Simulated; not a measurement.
# What DFT gives for K$_{4}$BeAs$_{2}$

```xyz
7
Lattice="5.7475 0.0000 0.0000 -2.8738 4.9775 0.0000 0.0000 -3.3183 8.6165" Properties=species:S:1:pos:R:3 pbc="T T T"
As    0.0000    0.0000    2.0382
As    2.8738    1.6592    6.5783
K     0.0000    3.3183    1.1189
K     2.8738   -1.6592    7.4975
K     0.0000    0.0000    5.3927
K     2.8738    1.6592    3.2238
Be    0.0000    0.0000    0.0000
```

Level: r2SCAN, no spin polarisation; 500 eV; 6×6×6 Γ-centred mesh; fermi-dirac occupations (width 0.1 eV); the program, fixed geometry.

(1) Which element gives electrons and which takes them?

(2) Is it stable against the elements?

(3) Is there a gap, and of what kind?

(4) Which orbitals make up the band edges?

(5) Where is the largest force?

Origin: a known structure type with other elements, at an estimated volume, so it need not be a known compound.

Results:

(1) Bader charges in e: K +0.76, Be +1.47, As -2.25. In the mean Be gives up most and As takes most.

(2) -0.56 eV an atom against the elements' usual phases (free molecules for gases, crystals otherwise, with no correction for O₂ or N₂), so it is bound against them; other compounds may still compete. Relaxing would lower it.

(3) The gap is 1.24 eV, indirect (the least direct gap found is 1.27 eV).

(4) Within 0.7 eV of the edges, the states project mainly on As p (89 %) below the gap and on K s (66 %) and As s (18 %) above it.

(5) The largest is on As1 (and as large on other atoms): 0.50 eV/Å, components (0.00, 0.00, 0.50). It makes 180° with the line to a nearest neighbour, Be7 at 2.04 Å, pointing away from it.

Time and hardware: the run behind this (7 atoms in its input) took 1.8 min (wall time) on one thread (processor not recorded). The program was a development build.
